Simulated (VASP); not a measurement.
Here is a VASP 6.6.1 calculation.

The input INCAR:

```
SYSTEM = Y
  PREC = Accurate
  ENCUT = 520
  EDIFF = 1E-7
  ISMEAR = 1
  SIGMA = 0.1
  LREAL = .FALSE.
  LASPH = .TRUE.
  NELM = 60
  ALGO = Normal
  ISIF = 2
  LWAVE = .FALSE.
  LCHARG = .TRUE.
  GGA = PE
  LVHAR = .TRUE.
  KPAR = 4
```

Contents of KPOINTS:

```
Automatic mesh
0
G
  15 15 3
  0 0 0
```

Contents of POSCAR:

```
Y                                       
1.0
    3.6446646000      0.0000000000      0.0000000000
   -1.8223323000      3.1563721800      0.0000000000
    0.0000000000      0.0000000000     34.2137103254
  Y             
    12
Direct
     0.0000000000000000    0.0000000000000000    0.0004551118257722
     0.3333330000000032    0.6666669999999968    0.0833942487338681
     1.0000000000000000    0.0000000000000000    0.1666666699999979
     0.3333330000000032    0.6666669999999968    0.2499390812661339
     1.0000000000000000    0.0000000000000000    0.3328782181742299
     0.3333330000000032    0.6666669999999968    0.4166666699999979
     0.6666669999999968    0.3333330000000032    0.5004551118257722
     0.3333330000000032    0.6666669999999968    0.5833942487338681
     0.6666669999999968    0.3333330000000032    0.6666666699999979
     0.3333330000000032    0.6666669999999968    0.7499390812661340
     0.6666669999999968    0.3333330000000032    0.8328782181742299
     0.3333330000000032    0.6666669999999968    0.9166666699999979
```

Potentials or basis: VASP PAW PBE potentials, release 64 (Y_sv).

Launch:

```console
$ cat potpaw_PBE.64/Y_sv/POTCAR > POTCAR
$ mpirun -np 4 vasp_std > vasp.out
```

Q: Predict the pressure.

A: -0.2 GPa.

Q: Estimate the largest force.

A: 0.006 eV/Å.

Q: Estimate the band gap on the k mesh.

A: None (metal or under the smearing width).

Stress tensor (GPa, compression positive):
```
-0.27  0.00  0.00
 0.00 -0.27  0.00
 0.00  0.00 -0.04
```

Cost: the PBE single point behind this (12 atoms in its input) took 13 min of wall time on 4 MPI ranks of Intel Xeon 6975P-C (Granite Rapids). The host was shared, so the time is rough.
